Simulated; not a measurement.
**LiBe4 under compression: one row to predict**

The structure comes from a generated guess, relaxed at this level; another structure or a mixture of phases may lie lower.

Method: DFT PBE, scalar-relativistic, plane waves, PAW. Cutoff 420 eV, Γ-centred 12×12×12 mesh (5-atom cell), Gaussian smearing of 0.10 eV, no spin polarisation.

Space group R-3m:H (No. 166). a = 3.654 Å, b = 3.654 Å, c = 11.211 Å, α = 90.00°, β = 90.00°, γ = 120.00°
| atom | site | symmetry | x | y | z |
| --- | --- | --- | --- | --- | --- |
| Li | 3b | -3m | 0.6667 | 0.3333 | 0.8333 |
| Be | 6c | 3m | 0.0000 | 0.0000 | 0.9062 |
| Be | 6c | 3m | 0.0000 | 0.0000 | 0.7012 |

The cell was set to several volumes, with shape and atoms relaxed at each where symmetry leaves them free. Pressure is positive in compression, and energies count from the lowest row. No row has a gap on its mesh.

```
row  V (Å³/atom)  P (GPa)  ΔE (meV/atom)
  1        7.607    14.77           43.5
  2        7.866    10.29           23.3
  3        8.126        ?              ?
  4        8.385     2.98            2.4
  5        8.644     0.00            0.0
  6        8.904    -2.61            2.2
  7        9.163    -4.90            8.3
  8        9.509    -7.52           21.8
```

Question: Find B = −V·ΔP/ΔV from rows 4 and 6 and from rows 1 and 2, and from the two its slope B′ and its value B0 at zero pressure.

Answer: Rows 4 and 6 give −(8.385 + 8.904)/2 × (-2.61 − (2.98))/(8.904 − 8.385) = 93.1 GPa at a mean pressure of 0.19 GPa. Rows 1 and 2 give −(7.607 + 7.866)/2 × (10.29 − (14.77))/(7.866 − 7.607) = 133.8 GPa at a mean pressure of 12.53 GPa. So B′ = (133.8 − 93.1)/(12.53 − (0.19)) = 3.30 and B0 = 93.1 − 3.30 × (0.19) = 92.5 GPa. A third-order Birch–Murnaghan fit to all the energies gives B0 = 92.9 GPa and B′ = 3.4.

Question: Estimate the pressure and energy of row 3.

Answer: From row 5, V0 = 8.644 × (1 + (0.00)/92.5) = 8.644 Å³/atom. Murnaghan's form P = (B0/B′)·[(V0/V)^B′ − 1] gives (92.5/3.30) × [(8.644/8.126)^3.30 − 1] = 6.34 GPa; the computed pressure is 6.39 GPa, so the estimate is off by -0.05 GPa. The work of compression from row 4, with the mean of the two pressures, gives ΔE = 2.4 + (6.34 + 2.98)/2 × (8.385 − 8.126)/160.2 × 1000 = 9.9 meV/atom (1 eV/Å³ = 160.2 GPa); the computed value is 9.9 meV/atom.

All volumes keep the k mesh of the relaxed cell. A later test with randomly moved atoms came back to the same energy, though modes that don't fit the test's cell weren't probed.

Wall-clock times with 5 atoms in the input, where recorded: PBE cell relaxation (2 runs), 13 to 24 s each; PBE fixed-volume relaxation (7 runs), 22 to 28 s each. They ran on one thread of Arm Neoverse V1. Launch command: `dft run input.yaml --threads 1 --pin off --max-ram 2560MiB --backend cpu --events-out ev --progress --plain --runs-dir out`. The times give a sense of scale, and aren't a controlled comparison. The hosts were shared with other jobs. The program was a development build.
